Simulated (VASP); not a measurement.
# TiSe (Pm-3m) in VASP: notebook

The runs below take TiSe through single point, with PBE+U.

All numbers are computed with VASP 6.6.1; they aren't measurements. Logs are shortened: lines on timing, memory, paths and dates and some standing lists are left out, and cuts for length are marked.

## Step 1: The crystal as given

The structure is cubic, space group Pm-3m (No. 221). The conventional cell has a = 3.403 Å, b = 3.403 Å, c = 3.403 Å, α = 90.00°, β = 90.00°, γ = 90.00°. Ti (site symmetry m-3m) is surrounded by 8 Se at 2.95 Å. Se (site symmetry m-3m) has 8 Ti at 2.95 Å as nearest neighbours.

The cell comes from a database or a generator and needn't be the stable form of this composition.

## Step 2: Single point, PBE+U, collinear spin, zero start

File INCAR:

```
ALGO = Normal ; EDIFF = 1E-6
ENCUT = 520 ; GGA = PE
ISIF = 2 ; ISMEAR = 0
ISPIN = 2 ; LASPH = True
LCHARG = False ; LDAU = True
LDAUJ = 0 0 ; LDAUL = 2 -1
LDAUPRINT = 1 ; LDAUTYPE = 2
LDAUU = 3 0 ; LMAXMIX = 4
LORBIT = 11 ; LREAL = False
LWAVE = False ; MAGMOM = 0 0
NBANDS = 20 ; NELM = 60
PREC = Accurate ; SIGMA = 0.05
```

File KPOINTS:

```
k-points
0
Gamma
  6 6 6
```

File POSCAR:

```
TiSe
1.0
    3.4034008100      0.0000000000      0.0000000000
    0.0000000000      3.4034008100      0.0000000000
    0.0000000000      0.0000000000      3.4034008100
Ti Se
1 1
Direct
    0.0000000000      0.0000000000      0.0000000000
    0.5000000000      0.5000000000      0.5000000000
```

Potentials or basis: VASP PAW PBE potentials, release 64 (Ti_sv, Se).

The run is started by

```console
> cat potpaw_PBE.64/Ti_sv/POTCAR potpaw_PBE.64/Se/POTCAR > POTCAR
> mpirun -np 1 vasp_std > vasp.out
```

OUTCAR:

```text
EDIFF = 1E-6
   ENCUT = 520
   GGA = PE
   ISIF = 2
   ISMEAR = 0
   ISPIN = 2
   LASPH = True
   LORBIT = 11
   LREAL = False
   NELM = 60
   PREC = Accurate

 ion  position               nearest neighbor table
   1  0.000  0.000  0.000-
   2  0.500  0.500  0.500-

  LATTYP: Found a simple cubic cell.
 ALAT       =     3.4034008100

  Lattice vectors:

 A1 = (   3.4034008100,   0.0000000000,   0.0000000000)
 A2 = (   0.0000000000,   3.4034008100,   0.0000000000)
 A3 = (   0.0000000000,   0.0000000000,   3.4034008100)

Analysis of symmetry for initial positions (statically):
=====================================================================
 Subroutine PRICEL returns:
 Original cell was already a primitive cell.

 Routine SETGRP: Setting up the symmetry group for a
 simple cubic supercell.

 Subroutine GETGRP returns: Found 48 space group operations
 (whereof 48 operations were pure point group operations)
 out of a pool of 48 trial point group operations.

The static configuration has the point symmetry O_h .

Analysis of symmetry for dynamics (positions and initial velocities):
=====================================================================
 Subroutine PRICEL returns:
 Original cell was already a primitive cell.

 Routine SETGRP: Setting up the symmetry group for a
 simple cubic supercell.

 Subroutine GETGRP returns: Found 48 space group operations
 (whereof 48 operations were pure point group operations)
 out of a pool of 48 trial point group operations.

The dynamic configuration has the point symmetry O_h .

Analysis of structural, dynamic, and magnetic symmetry:
=====================================================================
 Subroutine PRICEL returns:
 Original cell was already a primitive cell.

 Routine SETGRP: Setting up the symmetry group for a
 simple cubic supercell.

 Subroutine GETGRP returns: Found 48 space group operations
 (whereof 48 operations were pure point group operations)
 out of a pool of 48 trial point group operations.

The overall configuration has the point symmetry O_h .

 Subroutine INISYM returns: Found 48 space group operations
 (whereof 48 operations are pure point group operations),
 and found     1 'primitive' translations

----------------------------------------------------------------------------------------

                                     Primitive cell

  volume of cell :      39.4221

  direct lattice vectors                    reciprocal lattice vectors
     3.403400810  0.000000000  0.000000000     0.293823753  0.000000000  0.000000000
     0.000000000  3.403400810  0.000000000     0.000000000  0.293823753  0.000000000
     0.000000000  0.000000000  3.403400810     0.000000000  0.000000000  0.293823753

  length of vectors
     3.403400810  3.403400810  3.403400810     0.293823753  0.293823753  0.293823753

  position of ions in fractional coordinates (direct lattice)
     0.000000000  0.000000000  0.000000000
     0.500000000  0.500000000  0.500000000

  ion indices of the primitive-cell ions
   primitive index   ion index
                 1           1
                 2           2

----------------------------------------------------------------------------------------

 KPOINTS: k-points

Automatic generation of k-mesh.
 Grid dimensions read from file:
 generate k-points for:    6    6    6

 Generating k-lattice:

  Cartesian coordinates                     Fractional coordinates (reciprocal lattice)
[... 76 lines left out ...]
  volume/ion in A,a.u.               =      19.71       133.02
  Fermi-wavevector in a.u.,A,eV,Ry     =   1.260625  2.382236 21.622042  1.589175
  Thomas-Fermi vector in A             =   2.394125
   LORBIT       =     11    0 simple, 1 ext, 2 COOP (PROOUT), +10 PAW based schemes
 LDA+U is selected, type is set to LDAUTYPE =  2
   angular momentum for each species LDAUL =     2   -1
   U (eV)           for each species LDAUU =   3.0  0.0
   J (eV)           for each species LDAUJ =   0.0  0.0
   GGA     = PE    functional components
   LHFCALC =     F    Hartree Fock is set to
   AEXX    =    0.0000 exact exchange contribution
   IVDW    =     0    specifies the selected vdW correction
   LEPSILON=     F    determine dielectric tensor
   LRPA    =     F    only Hartree local field effects (RPA)
 spin polarized calculation
 Gauss-broadening in eV      SIGMA  =   0.05
  energy-cutoff  :      520.00
  volume of cell :       39.42
 maximum number of plane-waves:      1080
 NGX is ok and might be reduce to    28
   NGX = 13   NGY = 13   NGZ = 13

 number of electron      18.0000000 magnetization       0.0000000

 number of electron      18.0000008 magnetization      -0.0000069

 Free energy of the ion-electron system (eV)
  ---------------------------------------------------
  ext. energy  EPLUGINS =         0.00000000
  ---------------------------------------------------
  free energy    TOTEN  =       -12.79946022 eV

  energy without entropy =      -12.79607492  energy(sigma->0) =      -12.79776757

atom =   1  type =  1  l = 2

 onsite density matrix

spin component  1

  0.0812 -0.0000  0.0000  0.0000  0.0000
 -0.0000  0.0812  0.0000  0.0000 -0.0000
  0.0000  0.0000  0.3276  0.0000  0.0000
  0.0000  0.0000  0.0000  0.0812  0.0000
  0.0000 -0.0000  0.0000  0.0000  0.3276

spin component  2

  0.0812 -0.0000  0.0000  0.0000  0.0000
 -0.0000  0.0812  0.0000  0.0000 -0.0000
  0.0000  0.0000  0.3275  0.0000  0.0000
  0.0000  0.0000  0.0000  0.0812  0.0000
  0.0000 -0.0000  0.0000  0.0000  0.3275

 occupancies and eigenvectors

  o =  0.0812  v =  1.0000  0.0000  0.0000  0.0000  0.0000  0.0000  0.0000  0.0000  0.0000  0.0000      0.0000  0.0000  0.0000  0.0000  0.0000  0.0000  0.0000  0.0000  0.0000  0.0000
  o =  0.0812  v =  0.0000  0.0357  0.0000  0.9994  0.0000  0.0000  0.0000  0.0000  0.0000  0.0000      0.0000  0.0000  0.0000  0.0000  0.0000  0.0000  0.0000  0.0000  0.0000  0.0000
  o =  0.0812  v =  0.0000  0.9994 -0.0000 -0.0357  0.0000  0.0000  0.0000  0.0000  0.0000  0.0000      0.0000  0.0000  0.0000  0.0000  0.0000  0.0000  0.0000  0.0000  0.0000  0.0000
  o =  0.0812  v =  0.0000  0.0000  0.0000  0.0000  0.0000  1.0000  0.0000  0.0000  0.0000  0.0000      0.0000  0.0000  0.0000  0.0000  0.0000  0.0000  0.0000  0.0000  0.0000  0.0000
  o =  0.0812  v =  0.0000  0.0000  0.0000  0.0000  0.0000  0.0000  0.2095  0.0000 -0.9778  0.0000      0.0000  0.0000  0.0000  0.0000  0.0000  0.0000  0.0000  0.0000  0.0000  0.0000
  o =  0.0812  v =  0.0000  0.0000  0.0000  0.0000  0.0000  0.0000  0.9778  0.0000  0.2095 -0.0000      0.0000  0.0000  0.0000  0.0000  0.0000  0.0000  0.0000  0.0000  0.0000  0.0000
  o =  0.3275  v =  0.0000  0.0000  0.0000  0.0000  0.0000  0.0000 -0.0000 -0.0371  0.0000  0.9993      0.0000  0.0000  0.0000  0.0000  0.0000  0.0000  0.0000  0.0000  0.0000  0.0000
  o =  0.3275  v =  0.0000  0.0000  0.0000  0.0000  0.0000  0.0000  0.0000 -0.9993 -0.0000 -0.0371      0.0000  0.0000  0.0000  0.0000  0.0000  0.0000  0.0000  0.0000  0.0000  0.0000
  o =  0.3276  v =  0.0000 -0.0000 -0.0296  0.0000  0.9996  0.0000  0.0000  0.0000  0.0000  0.0000      0.0000  0.0000  0.0000  0.0000  0.0000  0.0000  0.0000  0.0000  0.0000  0.0000
  o =  0.3276  v =  0.0000  0.0000  0.9996 -0.0000  0.0296  0.0000  0.0000  0.0000  0.0000  0.0000      0.0000  0.0000  0.0000  0.0000  0.0000  0.0000  0.0000  0.0000  0.0000  0.0000

 number of electron      18.0000010 magnetization       0.0001697

 Free energy of the ion-electron system (eV)
  ---------------------------------------------------
  ext. energy  EPLUGINS =         0.00000000
  ---------------------------------------------------
  free energy    TOTEN  =       -10.61868774 eV

  energy without entropy =      -10.61627859  energy(sigma->0) =      -10.61748316

 E-fermi :   7.4351     XC(G=0): -10.7645

 val. band max:        7.4253250403   @ k =   0.5000   0.5000   0.3333
 cond. band min:       7.5041243869   @ k =   0.5000   0.3333   0.3333
 fundamental gap:      0.0787993466
 Fermi energy:         7.4351293273

 spin component 1

 k-point     1 :       0.0000    0.0000    0.0000
  band No.  band energies     occupation
      1     -51.1344      1.00000
      2     -27.3192      1.00000
      3     -27.3192      1.00000
      4     -27.3192      1.00000
      5      -7.4683      1.00000
      6       5.6224      1.00000
[... 436 lines left out ...]
      6       2.1621      1.00000
[... 12 lines left out ...]
     19      25.7874      0.00000
     20      25.7874      0.00000
 Fermi energy:         7.4351293273

 spin component 2

 k-point     1 :       0.0000    0.0000    0.0000
  band No.  band energies     occupation
      1     -51.1343      1.00000
      2     -27.3191      1.00000
      3     -27.3191      1.00000
      4     -27.3191      1.00000
      5      -7.4683      1.00000
      6       5.6224      1.00000
[... 449 lines left out ...]
     19      25.7874      0.00000
     20      25.7874      0.00000

------------------------ aborting loop because EDIFF is reached ----------------------------------------

  FORCE on cell =-STRESS in cart. coord.  units (eV):
  Direction    XX          YY          ZZ          XY          YZ          ZX
  --------------------------------------------------------------------------------------
  -------------------------------------------------------------------------------------
  Total       -2.7687649     -2.7687649     -2.7687649      0.0000000      0.0000000      0.0000000
  in kB     -112.5271622   -112.5271622   -112.5271622      0.0000000      0.0000000      0.0000000
  external PRESSURE =    -112.5271622 kB  Pullay stress =       0.0000000 kB

 VOLUME and BASIS-vectors are now :
 -----------------------------------------------------------------------------
  energy-cutoff  :      520.00
  volume of cell :       39.42
      direct lattice vectors                 reciprocal lattice vectors
     3.403400810  0.000000000  0.000000000     0.293823753  0.000000000  0.000000000
     0.000000000  3.403400810  0.000000000     0.000000000  0.293823753  0.000000000
     0.000000000  0.000000000  3.403400810     0.000000000  0.000000000  0.293823753

 POSITION                                       TOTAL-FORCE (eV/Angst)
 -----------------------------------------------------------------------------------
      0.00000      0.00000      0.00000         0.000000      0.000000      0.000000
      1.70170      1.70170      1.70170         0.000000      0.000000      0.000000
 -----------------------------------------------------------------------------------
    total drift:                                0.000000      0.000000     -0.000000

  FREE ENERGIE OF THE ION-ELECTRON SYSTEM (eV)
  ---------------------------------------------------
  free  energy   TOTEN  =       -10.6186877392 eV

  energy  without entropy=      -10.6162785855  energy(sigma->0) =      -10.61748316

 total charge

# of ion       s       p       d       tot
------------------------------------------
    1        2.129   6.044   1.781   9.954
    2        1.452   2.347   0.040   3.840
--------------------------------------------------
tot          3.582   8.391   1.821  13.794

 magnetization (x)

# of ion       s       p       d       tot
------------------------------------------
    1        0.000   0.000   0.000   0.000
    2        0.000   0.000   0.000   0.000
--------------------------------------------------
tot          0.000   0.000   0.000   0.000
```

It took 21 s on 1 thread of AMD EPYC 9R45 (Zen 5), shared host; peak memory 0.15 GiB.

What came out:

```
Free energy                                           : -10.6187 eV
Pressure                                              : -11.3 GPa
Band gap on the k mesh                                : none (metal or under the smearing width)
Net moment                                            : 0.00 μB per cell
Valence electrons inside the program's atomic spheres : Ti 9.95; Se 3.84
```

Eigenvalues of the final occupation matrices:
| site | spin | trace | eigenvalues |
| --- | --- | --- | --- |
| site 1 d | 1 | 0.90 | 0.08 0.08 0.08 0.33 0.33 |
| site 1 d | 2 | 0.90 | 0.08 0.08 0.08 0.33 0.33 |

(Continued in part 2 of 2.)
